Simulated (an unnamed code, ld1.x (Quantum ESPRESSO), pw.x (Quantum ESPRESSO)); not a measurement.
## Equation-of-state test of one PAW potential (Mg)

```
Element                 : Mg
Generator               : ld1.x (Quantum ESPRESSO) 7.5
Type                    : PAW
Functional              : PBE
Relativity              : scalar-relativistic
Frozen core             : [Ne]
Valence charge          : 2
Reference configuration : 3s2 3p0
Partial waves           : 3s (bound): rcut 2.10, rcutus 2.65 bohr; 3s channel at 1.2 Ry: rcut 2.10, rcutus 2.65 bohr; 3p (bound, empty): rcut 3.10, rcutus 3.70 bohr; 3p channel at 0.25 Ry: rcut 3.10, rcutus 3.70 bohr
Local potential         : all-electron potential smoothed inside 2.30 bohr (lloc = -2)
Core correction         : none
Augmentation charge     : PSQ, inside the norm-conserving radii
```

Atomic tests: cutoffs needed: 6 Ry and 6 Ry (the cutoffs (Ry, on a coarse ladder) from which the occupation-weighted sum of valence levels, in a spherical-Bessel basis at the reference potential, stays within 10 and 1 mRy of its value at 400 Ry); ghost test: no extra level below or beside the all-electron valence levels (s, p, d, f tested) (spherical-Bessel basis up to 400 Ry, 20 bohr box); largest excitation error: -17 meV (all-electron minus pseudo) for 3s0 3p1, out of 5 test configurations.

Crystal test: diamond Mg in pw.x 7.5, no spin, 8³ k-points, Fermi–Dirac smearing 0.01 Ry, cutoffs 40/320 Ry. The reference is all-electron LAPW (unnamed code) with the same functional, mesh and smearing; V0 and B0 come from Birch–Murnaghan fits to the pressures at five volumes. Errors are pseudo minus all-electron; Δ is the rms difference of the E(V) curves that follow from these fits, minima aligned, over ±6 % about the mean V0. Mesh and smearing are coarse, so the numbers serve the comparison and aren't converged zero-temperature values; the lattice is a test structure that the element need not adopt.

| V (Å³/atom) | P all-electron (GPa) | P pseudo (GPa) |
| --- | --- | --- |
| 38.538 | 0.59 | 0.78 |
| 39.552 | 0.27 | 0.44 |
| 40.566 | -0.01 | 0.14 |
| 41.580 | -0.26 | -0.11 |
| 42.594 | -0.48 | -0.34 |

All-electron: a0 = 6.869 Å (V0 = 40.52 Å³/atom), B0 = 10.6 GPa.

Pseudopotential: mean pressure error (GPa): +0.16; a0 (Å): 6.903; a0 error (%): +0.49; B0 error (%): -1.1; Δ (meV/atom): 1.4. The largest radius (3.70 bohr) exceeds half the bond length (2.81 bohr), so the spheres overlap, which is one possible source of error among others. This is a poor potential for the solid.

Question: At the middle volume, how do free energy and pressure move when the wave cutoff is lowered (ecutrho held at 320 Ry)?

Answer:

```json
{"cutoff (Ry)": "18", "shift of F (meV/atom)": "+0.1", "shift of P (GPa)": "-0.00"}
{"cutoff (Ry)": "24", "shift of F (meV/atom)": "+0.0", "shift of P (GPa)": "+0.00"}
{"cutoff (Ry)": "32", "shift of F (meV/atom)": "+0.0", "shift of P (GPa)": "+0.00"}
```

Input at the middle volume:

```
&control
  calculation='scf', prefix='x', pseudo_dir='./', outdir='./tmp', tstress=.true., disk_io='low'
/
&system
  ibrav=0, nat=2, ntyp=1, ecutwfc=40, ecutrho=320, nbnd=9,
  occupations='smearing', smearing='fd', degauss=0.01
/
&electrons
  conv_thr=1e-09, mixing_beta=0.4, electron_maxstep=70
/
ATOMIC_SPECIES
Mg 1.0 Mg.UPF
CELL_PARAMETERS angstrom
  0.00000000 3.43600718 3.43600718
  3.43600718 0.00000000 3.43600718
  3.43600718 3.43600718 0.00000000
ATOMIC_POSITIONS crystal
Mg 0.0000 0.0000 0.0000
Mg 0.2500 0.2500 0.2500
K_POINTS automatic
8 8 8 0 0 0
```

```bash
pw.x < Mg.scf.in > Mg.scf.out
```

Lines of the output:

```
Message from routine setup:
     using ibrav=0 with symmetry is DISCOURAGED, use correct ibrav instead
     lattice parameter (alat)  =       9.1826  a.u.
     unit-cell volume          =     547.5059 (a.u.)^3
     number of electrons       =         4.00
     number of Kohn-Sham states=            9
     kinetic-energy cutoff     =      40.0000  Ry
     charge density cutoff     =     320.0000  Ry
     scf convergence threshold =      1.0E-09
     Exchange-correlation= SLA  PW   PBX  PBC
     number of k points=    29  Fermi-Dirac smearing, width (Ry)=  0.0100
     iteration #  1     ecut=    40.00 Ry     beta= 0.40
     total energy              =     -67.11831708 Ry
     estimated scf accuracy    <       0.00291570 Ry
     iteration #  2     ecut=    40.00 Ry     beta= 0.40
     total energy              =     -67.11919727 Ry
     estimated scf accuracy    <       0.00099184 Ry
     iteration #  3     ecut=    40.00 Ry     beta= 0.40
     total energy              =     -67.11929510 Ry
     estimated scf accuracy    <       0.00001663 Ry
     iteration #  4     ecut=    40.00 Ry     beta= 0.40
     total energy              =     -67.11929946 Ry
     estimated scf accuracy    <       0.00000026 Ry
     iteration #  5     ecut=    40.00 Ry     beta= 0.40
     total energy              =     -67.11929950 Ry
     estimated scf accuracy    <          5.5E-09 Ry
     iteration #  6     ecut=    40.00 Ry     beta= 0.40
     the Fermi energy is     0.6673 ev
!    total energy              =     -67.11929950 Ry
     estimated scf accuracy    <          3.1E-10 Ry
     smearing contrib. (-TS)   =      -0.00568461 Ry
     convergence has been achieved in   6 iterations
          total   stress  (Ry/bohr**3)                   (kbar)     P=        1.45
```

The 8 pw.x runs together took about 64 s on one core of a shared server CPU.
